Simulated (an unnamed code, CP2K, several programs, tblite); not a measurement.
Energy against volume for an ordered 4-atom cell of AgTlS2 on the zincblende lattice (R3m), at fixed shape and fractional coordinates, computed by several methods (PBE and r2SCAN, where shown, with plane waves in the unnamed code); the cell shown is that of r2SCAN. With free coordinates or axes held, a curve is too stiff, and on another method's shape its minimum isn't the method's own volume. Space group R3m (No. 160), trigonal; conventional cell a = 4.198 Å, c = 20.342 Å, 25.87 Å³ an atom. Ag is surrounded by 4 S at 2.49–2.63 Å; Tl is surrounded by 4 S at 2.49–2.66 Å; S is surrounded by 1 Tl at 2.49 Å and 3 Ag at 2.49 Å; S is surrounded by 1 Ag at 2.63 Å and 3 Tl at 2.66 Å. Spin-unpolarised throughout. Whether this structure exists isn't addressed. Energies count from each curve's lowest point; fits are third-order Birch-Murnaghan.

Space group R3m:H (No. 160). a = 4.198 Å, b = 4.198 Å, c = 20.342 Å, α = 90.00°, β = 90.00°, γ = 120.00°
```tsv
atom	site	symmetry	x	y	z
Ag	3a	3m	0.0000	0.0000	0.0083
Tl	3a	3m	0.3333	0.6667	0.1590
S	3a	3m	0.3333	0.6667	0.0368
S	3a	3m	0.6667	0.3333	0.2126
```

Q: PBE, on the shape of its own relaxed cell, gives
```tsv
V (Å³/atom)	E (meV/atom)
25.023	16.07
25.822	3.79
26.620	0.00
27.419	3.30
28.218	12.50
```
What equilibrium volume and bulk modulus follow?

A: V₀ = 26.62 Å³ an atom and B₀ = 47 GPa.

Q: PBE/SZV (CP2K), on the shape of the cell shown, gives
```csv
V (Å³/atom),E (meV/atom)
22.765,178.61
24.317,62.79
25.869,9.04
27.421,0.00
28.973,23.25
```
What equilibrium volume and bulk modulus follow?

A: V₀ = 27.01 Å³ an atom and B₀ = 63 GPa.

Q: GFN1-xTB (tblite), on the shape of the cell shown, as a cluster of 108 atoms at the zone centre, gives
```
V (Å³/atom)  E (meV/atom)
     22.765        111.61
     24.317         29.39
     25.869          0.00
     27.421          8.32
     28.973         43.88
```
What equilibrium volume and bulk modulus follow?

A: V₀ = 26.23 Å³ an atom and B₀ = 60 GPa.

GFN2-xTB (tblite), on the shape of the cell shown, as a cluster of 108 atoms at the zone centre:
```tsv
V (Å³/atom)	E (meV/atom)
22.765	187.64
24.317	85.89
25.869	30.36
27.421	3.71
28.973	0.00
```
The lowest point is an end point, so the minimum isn't bracketed.

PBE/DZVP (CP2K), on the shape of the cell shown:
```
V (Å³/atom)  E (meV/atom)
     22.765        137.60
     24.317         49.48
     25.869          8.11
     27.421          0.00
     28.973         15.65
```
V₀ = 27.10 Å³ an atom and B₀ = 45 GPa.

Wall time of the runs, where recorded: PBE single point in the unnamed code (5 runs, 4 atoms), 3.1 to 3.8 s each on 2 threads. They ran on Arm Neoverse V2. Each time covers all that its run computed. The hosts were shared, and the unnamed code was a development build.
